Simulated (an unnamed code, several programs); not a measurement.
Energy against volume for LaScP2 as one 8-atom ordering (I4_1/amd) on the rocksalt lattice, at fixed shape and fractional coordinates, computed by several methods (PBE and r2SCAN, where shown, with plane waves in the unnamed code); the cell shown is that of r2SCAN. With free coordinates or axes held, a curve is too stiff, and on another method's shape its minimum isn't the method's own volume. The symmetry is I4_1/amd (No. 141, tetragonal); conventional cell a = 5.776 Å, c = 11.319 Å, 23.60 Å³ an atom. Sc has 6 P at 2.67–2.89 Å; P has 3 Sc at 2.67–2.89 Å and 3 La at 2.89–2.99 Å; La has 6 P at 2.89–2.99 Å. No spin polarisation and no zero-point or thermal motion; the cell was built from a prototype and may be hypothetical. Energies count from each curve's lowest point; fits are third-order Birch-Murnaghan.

```xyz
8
Lattice="-2.8880 2.8880 5.6597 2.8880 -2.8880 5.6597 2.8880 2.8880 -5.6597" Properties=species:S:1:pos:R:3 pbc="T T T"
Sc    0.0000    2.8880    2.8298
P     0.0000    2.8880    0.1633
Sc    0.0000    0.0000    0.0000
P     0.0000    0.0000    8.6528
La    2.8880    0.0000    2.8298
P     2.8880    0.0000   -0.1633
La    0.0000    0.0000    5.6597
P     0.0000    0.0000    2.6665
```

**Question.** r2SCAN, on the shape of its own relaxed cell, gives
```csv
V (Å³/atom),E (meV/atom)
22.186,24.42
22.894,5.82
23.602,0.00
24.310,5.32
25.018,20.26
```
What equilibrium volume and bulk modulus follow?

**Answer.** V₀ = 23.60 Å³ an atom and B₀ = 84 GPa.

**Question.** PBE, on the shape of its own relaxed cell, gives
```tsv
V (Å³/atom)	E (meV/atom)
22.026	22.82
22.729	5.45
23.432	0.00
24.135	4.89
24.838	18.79
```
What equilibrium volume and bulk modulus follow?

**Answer.** V₀ = 23.43 Å³ an atom and B₀ = 78 GPa.

light PBE (260 eV, its own mesh), on the shape of the cell shown:

| V (Å³/atom) | E (meV/atom) |
| --- | --- |
| 21.714 | 33.10 |
| 22.658 | 11.68 |
| 23.602 | 0.00 |
| 24.546 | 8.94 |
| 25.490 | 43.13 |
| 26.434 | 80.18 |

The points scatter about a smooth fit, as a low cutoff and a light mesh can make them, so no fit is quoted.

Wall times with 8 atoms in the input, where recorded: PBE single point (11 runs), 1 to 9.6 s each; r2SCAN single point (5 runs), 20 to 24 s each. They ran on 2 threads of Arm Neoverse V1. Launch command: `dft run input.yaml --threads 2 --pin off --max-ram 3686MiB --backend cpu --events-out ev --progress --plain --runs-dir out`. This isn't a like-for-like benchmark. The hosts were shared with other jobs. The unnamed code was a development build.
